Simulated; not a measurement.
Method: DFT PBE, scalar-relativistic, plane waves, PAW. Settings: cutoff 420 eV, Γ-centred meshes spaced at most about 0.3 Å⁻¹, and about 0.25 Å⁻¹ or finer for metals (2π included), Gaussian smearing. No spin polarisation.

All energies are static (0 K, no zero-point motion).

Two forms of Hf3O were relaxed alike.

A. Space group R-3c (No. 167), trigonal, a = 5.597 Å, c = 15.401 Å. Hf has 2 O at 2.26 Å and 12 Hf at 3.17–3.27 Å; O is surrounded by 6 Hf at 2.26 Å.

B. Space group P-31c (No. 163), trigonal, a = 5.593 Å, c = 10.270 Å. Hf is surrounded by 2 O at 2.26 Å and 12 Hf at 3.16–3.26 Å; O on a site of symmetry -3 is surrounded by 6 Hf at 2.26 Å; O on a site of symmetry 32 is surrounded by 6 Hf at 2.26 Å.

Question: Which would you expect to be lower, and how large is the difference?

Answer: They are level within the accuracy (1 meV/atom apart, with A the lower in these runs). A has the anti-AlF3 type, space group R-3c (No. 167), 17.4 Å³/atom and no gap on its mesh; B has space group P-31c (No. 163), 17.4 Å³/atom and no gap. Both come from invented guesses.

For metals, differences of a few meV/atom aren't resolved. Spin–orbit coupling, which can matter for Hf, is left out. Cells relaxed within their symmetry can be saddle points.
